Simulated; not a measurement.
The calculation used DFT PBE, scalar-relativistic, plane waves, PAW. Settings: cutoff 420 eV, Γ-centred meshes spaced at most about 0.3 Å⁻¹ (2π included), Gaussian smearing. No spin polarisation.

Temperature and zero-point effects are left out.

Two relaxed structures of Be3CdO4:

A.

```yaml
crystal:
  lattice:
    - [4.61194, 0.00000, 0.00000]
    - [0.00000, 2.83440, 0.00000]
    - [-0.21171, 0.00000, 5.96321]
  atoms:
    - { symbol: Be, position: [0.06745, 0.00000, 0.96622] }
    - { symbol: Be, position: [0.54437, 0.50000, 0.89907] }
    - { symbol: Be, position: [0.54969, 0.00000, 0.27138] }
    - { symbol: Cd, position: [0.09622, 0.50000, 0.47935] }
    - { symbol: O, position: [0.70151, 0.00000, 0.94599] }
    - { symbol: O, position: [0.20312, 0.50000, 0.84072] }
    - { symbol: O, position: [0.21185, 0.00000, 0.21058] }
    - { symbol: O, position: [0.64165, 0.50000, 0.37723] }
```

B.

```yaml
crystal:
  lattice:
    - [8.65725, 0.00000, 0.00000]
    - [0.00000, 3.95692, 2.26186]
    - [0.00000, -3.95692, 2.26186]
  atoms:
    - { symbol: Be, position: [0.50000, 0.02761, 0.02761] }
    - { symbol: Be, position: [0.57177, 0.32903, 0.66218] }
    - { symbol: Be, position: [0.42823, 0.66218, 0.32903] }
    - { symbol: Be, position: [0.00000, 0.02761, 0.02761] }
    - { symbol: Be, position: [0.07177, 0.66218, 0.32903] }
    - { symbol: Be, position: [0.92823, 0.32903, 0.66218] }
    - { symbol: Cd, position: [0.75000, 0.66039, 0.36502] }
    - { symbol: Cd, position: [0.25000, 0.36502, 0.66039] }
    - { symbol: O, position: [0.54133, 0.36305, 0.03158] }
    - { symbol: O, position: [0.45867, 0.03158, 0.36305] }
    - { symbol: O, position: [0.50000, 0.68680, 0.68680] }
    - { symbol: O, position: [0.95867, 0.36305, 0.03158] }
    - { symbol: O, position: [0.04133, 0.03158, 0.36305] }
    - { symbol: O, position: [0.00000, 0.68680, 0.68680] }
    - { symbol: O, position: [0.75000, 0.23667, 0.53708] }
    - { symbol: O, position: [0.25000, 0.53708, 0.23667] }
```

**Question.** Which is lower in energy, and by how much?

**Answer.** B is lower, by 99 meV/atom. A has space group Pm (No. 6), 9.7 Å³/atom and a gap of 1.67 eV on its mesh; B has space group Ama2 (No. 40), 9.7 Å³/atom and a gap of 2.03 eV. Counting O atoms around Be and Cd (those within 1.25 times the shortest such distance or 1.15 times the sum of covalent radii; a plus sign parts nearer from farther groups; a slash parts the counts of unlike sites), A has Be 3/4, Cd 4+1 and B has Be 3/4, Cd 6. In A, around Be on its first site lie 1 O at 1.58 Å and 3 O at 1.69–1.73 Å; around Cd lie 4 O at 2.16–2.22 Å and 1 O at 2.61 Å; around O on its first site lie 3 Be at 1.61–1.69 Å and 1 Be at 2.09 Å; 5 more sites not described. In B, Be on a site of symmetry 2 is surrounded by 3 O at 1.54–1.56 Å; Cd is surrounded by 4 O at 2.31–2.43 Å and 2 O at 2.58 Å; O on a site of symmetry 1 is surrounded by 3 Be at 1.56–1.67 Å and 1 Cd at 2.31 Å; 3 more sites not described. Origin: A, invented; B, invented, then shaken at random and relaxed again.

Kohn–Sham gaps at this level usually fall short of measured ones. Cells relaxed within their symmetry can be saddle points.
